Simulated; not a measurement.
**Structure optimisation: antimony, bcc**

Method: DFT, r2SCAN, plane waves (500 eV) with PAW, scalar-relativistic. (PAW data from PBE, frozen cores regenerated.)

k-point mesh 12×12×12, Fermi-Dirac smearing 0.1 eV, no spin polarisation. Cell and atoms relax.

Starting structure:

```
CELL_PARAMETERS angstrom
-1.89413 1.89413 1.89413
1.89413 -1.89413 1.89413
1.89413 1.89413 -1.89413
ATOMIC_POSITIONS crystal
Sb 0.00000 0.00000 0.00000
```

Task: The pressure at the start is -0.5 GPa. By how much does the volume change?

Result: From 27.18 to 26.96 Å³ per atom, -0.8 %. The final cell has a = 3.778 Å.

Task: How much energy does the relaxation gain?

Result: 0.4 meV per atom.

Path of the relaxation (the plane waves are chosen anew near the end, which can shift the energy a little):

```json
{"step": "0", "E − E(final) (meV/atom)": "0.36", "V (Å³/atom)": "27.183", "P (GPa)": "-0.51", "max force (eV/Å)": "0.000"}
{"step": "1", "E − E(final) (meV/atom)": "0.03", "V (Å³/atom)": "26.881", "P (GPa)": "0.19", "max force (eV/Å)": "0.000"}
{"step": "2", "E − E(final) (meV/atom)": "-0.01", "V (Å³/atom)": "26.961", "P (GPa)": "0.00", "max force (eV/Å)": "0.000"}
{"step": "3", "E − E(final) (meV/atom)": "0.00", "V (Å³/atom)": "26.961", "P (GPa)": "0.00", "max force (eV/Å)": "0.000"}
```

Timing: the r2SCAN relaxation behind this took 15 s (wall time) on one thread of Intel Xeon Platinum 8259CL (Skylake/Cascade Lake). Launch command: `dft run input.yaml --threads 1 --pin off --max-ram 3584MiB --backend cpu --events-out ev --progress --plain --runs-dir out`. The host was shared, and the program was a development build.
